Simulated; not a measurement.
# Trial structures of B₂Ru₃: starts and ends

Theory: DFT PBE, scalar-relativistic, plane waves, PAW. All cells share a 420 eV cutoff and Γ-centred k meshes spaced about 0.3 Å⁻¹ or finer (0.25 for metals, 2π included). No spin polarisation in the final relaxations.

Each guess was relaxed in cell and atoms at zero pressure, within the symmetry of its start. These are static total energies at zero pressure. Coordination counts B atoms around Ru (those within 1.25 times the shortest such distance or 1.15 times the sum of covalent radii, 1.27 where that leaves under three; a slash parts the counts of unlike sites).

```
guess                            made from  start group  V start (Å³/atom)  end group  V end (Å³/atom)  coordination at the end  gap on mesh (eV)  E over the lowest end (meV/atom)
    1  a cell proposed by chemical analogy         Immm               10.5       Immm             10.9                     Ru 4                 0                               124
    2                           B3Ru2 type     P6_3/mmc               10.4   P6_3/mmc             11.0                   Ru 3/6                 0                                 0
    3  a cell proposed by chemical analogy     P6_3/mmc               10.9   P6_3/mmc             11.0                   Ru 3/6                 0                                82
    4  a cell proposed by chemical analogy         R-3m               10.9          ?                ?                        ?                 ?                                 ?
```

Guess 4 as it starts:

```cif
data_structure
_symmetry_space_group_name_H-M 'R-3m:H'
_symmetry_Int_Tables_number 166
_cell_length_a 2.8600
_cell_length_b 2.8600
_cell_length_c 23.0000
_cell_angle_alpha 90.000
_cell_angle_beta 90.000
_cell_angle_gamma 120.000
_cell_volume 162.93
loop_
_atom_site_label
_atom_site_type_symbol
_atom_site_symmetry_multiplicity
_atom_site_Wyckoff_symbol
_atom_site_fract_x
_atom_site_fract_y
_atom_site_fract_z
_atom_site_occupancy
B1 B 6 c 0.33333 0.66667 0.06067 1
Ru1 Ru 3 a 0.00000 0.00000 0.00000 1
Ru2 Ru 6 c 0.66667 0.33333 0.21133 1
```

Question: Predict the end of this guess and its energy over the lowest end.

Answer: It ends in space group R-3m (No. 166), with a = 2.818 Å, c = 24.063 Å, 11.0 Å³/atom and no gap; its coordination is Ru 3/6. It lies 104 meV/atom over the lowest end, above guess 3 and below guess 1. Counting B atoms around Ru, this end and the lowest (guess 2) both have Ru 3/6.

```xyz
5
Lattice="1.4091 0.8135 8.0209 -1.4091 0.8135 8.0209 0.0000 -1.6271 8.0209" Properties=species:S:1:pos:R:3 pbc="T T T"
B     0.0000    0.0000    9.5124
B     0.0000    0.0000   14.5503
Ru    0.0000    0.0000    0.0000
Ru    0.0000    0.0000   21.1796
Ru    0.0000    0.0000    2.8830
```

Formation energies are uncorrected and refer to the elements' standard structures at the same level.

Question: Is the lowest end bound against the elements?

Answer: Yes: its formation energy is −0.23 eV/atom. Whether it is stable depends on the other phases of the system, which aren't compared here.

Cells relaxed within their symmetry can be saddle points. A lower structure may well exist outside this small set. Some candidate types were left out of the draw beforehand, so a known form may be missing.

Time and hardware: 8 of the runs behind this (PBE cell relaxation; inputs of 5 to 10 atoms) took 16 s to 2.1 min of wall time each (median 70 s), on one thread of Intel Xeon Platinum 8259CL (Skylake/Cascade Lake). Launch command: `dft run input.yaml --threads 1 --pin off --max-ram 2560MiB --backend cpu --events-out ev --progress --plain --runs-dir out`. The hosts were shared with other jobs. The program was a development build.
